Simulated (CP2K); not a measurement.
# HgS under changes of volume

One of the cells (25.712 Å³/atom); the others are scaled copies at fixed shape and fractional positions:

```
Hg S
1.0
     3.71869    0.00000    0.00000
     0.00000    3.71869    0.00000
     0.00000    0.00000    3.71869
Hg S
1 1
Cartesian
  0.0000 0.0000 0.0000
  1.8593 1.8593 1.8593
```

The cell was built by a generator and needn't be a form met in nature.

| Property | Result |
| --- | --- |
| Program | CP2K 2026.2 |
| Functional | PBE |
| Potentials or basis | POTENTIAL_UZH Hg GTH-PBE-q12, S GTH-PBE-q6; TZVP-MOLOPT-PBE-GTH basis |
| Density cutoff | 6123 eV |
| k mesh | 7 × 7 × 7 |
| Occupations | fermi-dirac, width 0.05 eV |
| Spin | no spin polarisation |

| volume (Å³/atom) | energy over the lowest point (meV/atom) | pressure (GPa) |
| --- | --- | --- |
| 24.169 | 0.00 | -5.9 |
| 24.684 | 19.84 | -6.4 |
| 25.198 | 41.14 | -6.8 |
| 25.712 | ? | ? |
| 26.226 | 87.11 | -7.4 |
| 26.741 | 111.33 | -7.6 |
| 27.255 | 136.10 | -7.7 |

What does the run at 25.712 Å³/atom give?

Energy over the lowest point 63.65 meV/atom; pressure -7.1 GPa.

Worked out: A Birch-Murnaghan fit of order 3 (a polynomial in V^(-2/3)) to the other rows has no minimum within the range. It gives 63.64 meV/atom at 25.712 Å³/atom, against the run's 63.65, and -dE/dV = -7.2 GPa, against -7.1.

Energies are extrapolated to zero smearing.

Caveats: the basis of atomic orbitals isn't converged, which shifts pressures, moduli and gaps.

Time and hardware: 7 timed runs behind this (PBE single point; inputs of 2 atoms) took 20 to 29 s of wall time each (median 26 s), on one thread of Arm Neoverse N1. Launch command: `OMP_NUM_THREADS=1 cp2k.psmp -i hgs_eos.inp -o hgs_eos.out`. The hosts were shared, so the times are rough.
